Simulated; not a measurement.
Computed with DFT PBE, scalar-relativistic, plane waves, PAW. Cutoff 420 eV, Γ-centred meshes of about 0.25 Å⁻¹ or finer for metals and 0.3 Å⁻¹ for insulators (2π included), Gaussian smearing. No spin polarisation.

Temperature and zero-point effects are left out.

Two forms of Ti2TeAs2 were relaxed alike.

A.

```
CELL_PARAMETERS angstrom
1.83505 1.05947 8.99352
-1.83505 1.05947 8.99352
0.00000 -2.11894 8.99352
ATOMIC_POSITIONS crystal
Ti 0.39023 0.39023 0.39023
Ti 0.61297 0.61297 0.61297
Te 0.21276 0.21276 0.21276
As 0.77683 0.77683 0.77683
As 0.00020 0.00020 0.00020
```

B.

```
CELL_PARAMETERS angstrom
-2.37720 2.37720 4.46940
2.37720 -2.37720 4.46940
2.37720 2.37720 -4.46940
ATOMIC_POSITIONS crystal
Ti 0.75000 0.25000 0.50000
Ti 0.25000 0.75000 0.50000
Te 0.00000 0.00000 0.00000
As 0.64023 0.64023 0.00000
As 0.35977 0.35977 0.00000
```

Question: Which is lower in energy, and by how much?

Answer: A is lower, by 135 meV/atom. A has space group R3m (No. 160), 21.0 Å³/atom and no gap on its mesh; B has space group I4/mmm (No. 139), 20.2 Å³/atom and no gap. Counting As or Te atoms around Ti (for each partner element, those within 1.25 times its shortest distance or 1.15 times the sum of covalent radii, where it is the nearest in units of that sum or under 1.3; a plus sign parts groups by distance over the sum of covalent radii), A has Ti 6 and B has Ti 4+4. B holds As–As pairs (shortest 2.51 Å); in A the shortest As–As distance is 3.65 Å. In A, Ti on its first site is surrounded by 6 As at 2.56–2.61 Å; Te has 3 Ti at 2.78 Å; As on its first site has 3 Ti at 2.56 Å; 2 more sites not described. In B, Ti has 4 As at 2.57 Å and 4 Te at 3.26 Å; around Te lie 2 As at 3.22 Å, 8 Ti at 3.26 Å and 8 As at 3.59 Å; around As lie 1 As at 2.51 Å, 4 Ti at 2.57 Å, 1 Te at 3.22 Å and 4 Te at 3.59 Å. Both come from trial cells of a structure search.

These runs have no spin–orbit coupling, which can matter for Te. A magnetic state wasn't ruled out in cells without spin, among them I4/mmm. Trial moments fell under 0.15 μB along the way in R3m; another start might hold them. With atoms moved at random, A came back. B had no clear such test and can be a saddle point.

Wall-clock times with 5 atoms in the input, where recorded: PBE single point (2 runs), 28 to 38 s each; PBE cell relaxation (2 runs), 78 s to 3.7 min each. They ran on one thread of Intel Xeon Platinum 8375C (Ice Lake). Launch command: `dft run input.yaml --threads 1 --pin off --max-ram 2560MiB --backend cpu --events-out ev --progress --plain --runs-dir out`. Each time covers all that its run computed. The hosts were shared, so the times are rough. The program was a development build.
